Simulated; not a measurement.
Computed with an electronic-structure code, DFT PBE, scalar-relativistic, plane waves, PAW. All cells share a 420 eV cutoff and Γ-centred k meshes spaced about 0.3 Å⁻¹ or finer (0.25 for metals, 2π included). No spin polarisation in the final relaxations.

These are static total energies at zero pressure. All come from trial cells, and lower structures may exist.

Question: Which of these relaxed structures of Zn3CdS4 is the lowest in energy?
A.

```
CELL_PARAMETERS angstrom
3.91961 0.00000 0.00000
-1.95981 3.39449 0.00000
0.00000 0.00000 12.96277
ATOMIC_POSITIONS crystal
Zn 0.66667 0.33333 0.74027
Zn 0.33333 0.66667 0.50013
Zn 0.66667 0.33333 0.25945
Cd 0.33333 0.66667 0.00387
S 0.33333 0.66667 0.68231
S 0.66667 0.33333 0.44160
S 0.66667 0.33333 0.92164
S 0.33333 0.66667 0.20073
```

B.

```
CELL_PARAMETERS angstrom
7.86041 0.00000 0.00000
0.00000 6.80333 0.00000
0.00000 0.00000 6.43563
ATOMIC_POSITIONS crystal
Zn 0.75089 0.66431 0.50050
Zn 0.24911 0.66431 0.50050
Zn 0.00000 0.17390 0.50182
Zn 0.25089 0.33569 0.00050
Zn 0.74911 0.33569 0.00050
Zn 0.50000 0.82610 0.00182
Cd 0.50000 0.16457 0.50271
Cd 0.00000 0.83543 0.00271
S 0.23705 0.34181 0.36759
S 0.00000 0.83892 0.40042
S 0.50000 0.81143 0.36887
S 0.76295 0.34181 0.36759
S 0.50000 0.16108 0.90042
S 0.00000 0.18857 0.86887
S 0.73705 0.65819 0.86759
S 0.26295 0.65819 0.86759
```

Answer: B. It has Zn and Cd ordered on wurtzite sites, space group Pmn2_1 (No. 31); the next, A, with Zn and Cd ordered on wurtzite sites, space group P3m1 (No. 156), lies 16 meV/atom higher. Counting S atoms around Cd and Zn (those within 1.25 times the shortest such distance or 1.15 times the sum of covalent radii, 1.27 where that leaves under three), the lowest and the next both have Zn 4, Cd 4.

With atoms moved at random, Pmn2_1 came back. Without a clear test, and held by symmetry: P3m1.

Some types were kept out of the candidates beforehand, so the set may lack a known form.

Timing: 4 of the runs behind this (PBE cell relaxation; inputs of 8 to 16 atoms) needed 17 s to 6.3 min of wall time each, on one thread of Intel Xeon Platinum 8259CL (Skylake/Cascade Lake). Launch command: `dft run input.yaml --threads 1 --pin off --max-ram 2560MiB --backend cpu --events-out ev --progress --plain --runs-dir out`. The hosts were shared with other jobs. The program was a development build.
